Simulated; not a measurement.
All numbers below come from DFT PBE, scalar-relativistic, plane waves, PAW. Cutoff 420 eV, Γ-centred meshes of about 0.25 Å⁻¹ or finer for metals and 0.3 Å⁻¹ for insulators (2π included), Gaussian smearing. No spin polarisation.

A search over trial structures of Si4B gave this relaxed cell.

```cif
data_structure
_symmetry_space_group_name_H-M 'I222'
_symmetry_Int_Tables_number 23
_cell_length_a 3.8227
_cell_length_b 5.0619
_cell_length_c 8.5315
_cell_angle_alpha 90.000
_cell_angle_beta 90.000
_cell_angle_gamma 90.000
_cell_volume 165.09
loop_
_atom_site_label
_atom_site_type_symbol
_atom_site_symmetry_multiplicity
_atom_site_Wyckoff_symbol
_atom_site_fract_x
_atom_site_fract_y
_atom_site_fract_z
_atom_site_occupancy
Si1 Si 8 k 0.60141 0.27315 0.83575 1
B1 B 2 b 0.50000 0.00000 0.00000 1
```

Task: Is this structure dynamically stable?

Result: As far as tested, yes. The phonons on a 2×2×2 q mesh of the computed 5-atom cell show no imaginary mode. (Phonon run: 10×10×10 k mesh, Gaussian smearing of 0.10 eV.) After random moves of the atoms it relaxes back. The optical modes at Γ run from 152 to 758 cm⁻¹, and the highest mode on the mesh lies at 763 cm⁻¹. Si is surrounded by 1 B at 2.01 Å and 3 Si at 2.42 Å; B is surrounded by 4 Si at 2.01 Å. The phonon run warned that its eigensolver hadn't fully converged.

Phonons of metals hang on the k mesh and the smearing.

Wall-clock times, where recorded: PBE cell relaxation (5 atoms), 2.8 min on one thread; PBE phonon run, 17 min on 3 threads. They ran on Arm Neoverse N1. Launch command of the longer: `dft run input.yaml --threads 3 --pin off --max-ram 7680MiB --backend cpu --events-out ev --progress --plain --runs-dir out`. The times give a sense of scale, and aren't a controlled comparison. The hosts were shared with other jobs. The program was a development build.
